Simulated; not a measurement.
Level of theory: DFT PBE, scalar-relativistic, plane waves, PAW, and for the lanthanide a 4f-in-core norm-conserving potential. All cells share a 690 eV cutoff and Γ-centred k meshes spaced at most about 0.3 Å⁻¹ (about 0.25 or finer for metals, 2π included). No spin polarisation.

These are static total energies at zero pressure.

Two forms of SmF were relaxed alike.

1.

```cif
data_structure
_symmetry_space_group_name_H-M 'P-6m2'
_symmetry_Int_Tables_number 187
_cell_length_a 3.3728
_cell_length_b 3.3728
_cell_length_c 3.8536
_cell_angle_alpha 90.000
_cell_angle_beta 90.000
_cell_angle_gamma 120.000
_cell_volume 37.96
loop_
_atom_site_label
_atom_site_type_symbol
_atom_site_symmetry_multiplicity
_atom_site_Wyckoff_symbol
_atom_site_fract_x
_atom_site_fract_y
_atom_site_fract_z
_atom_site_occupancy
Sm1 Sm 1 f 0.66667 0.33333 0.50000 1
F1 F 1 a 0.00000 0.00000 0.00000 1
```

2.

```cif
data_structure
_symmetry_space_group_name_H-M 'P6/mmm'
_symmetry_Int_Tables_number 191
_cell_length_a 3.7667
_cell_length_b 3.7667
_cell_length_c 4.4648
_cell_angle_alpha 90.000
_cell_angle_beta 90.000
_cell_angle_gamma 120.000
_cell_volume 54.86
loop_
_atom_site_label
_atom_site_type_symbol
_atom_site_symmetry_multiplicity
_atom_site_Wyckoff_symbol
_atom_site_fract_x
_atom_site_fract_y
_atom_site_fract_z
_atom_site_occupancy
Sm1 Sm 1 b 0.00000 0.00000 0.50000 1
F1 F 1 a 0.00000 0.00000 0.00000 1
```

Question: Which form is favoured at zero pressure, and by what margin per atom?

Answer: Cell 2 is lower, by 0.31 eV/atom. Cell 1 has the tungsten carbide type, space group P-6m2 (No. 187), 19.0 Å³/atom and no gap on its mesh; cell 2 has space group P6/mmm (No. 191), 27.4 Å³/atom and no gap. Counting F atoms around Sm (those within 1.25 times the shortest such distance or 1.15 times the sum of covalent radii, 1.27 where that leaves under three), cell 1 has Sm 6 and cell 2 has Sm 2. The lower one is the more open, so pressure narrows the difference. In cell 1, Sm is surrounded by 6 F at 2.74 Å; around F lie 6 Sm at 2.74 Å. In cell 2, Sm has 2 F at 2.23 Å; F has 2 Sm at 2.23 Å. Both come from invented guesses. Shaken at random and relaxed again, cell 1 falls into a cell with space group Cmmm (No. 65), 196 meV/atom lower, so it is a saddle point or a shallow minimum.

Cells without such a test can be saddle points.

The lanthanide is trivalent by construction, without f bands, f moments or other valences.
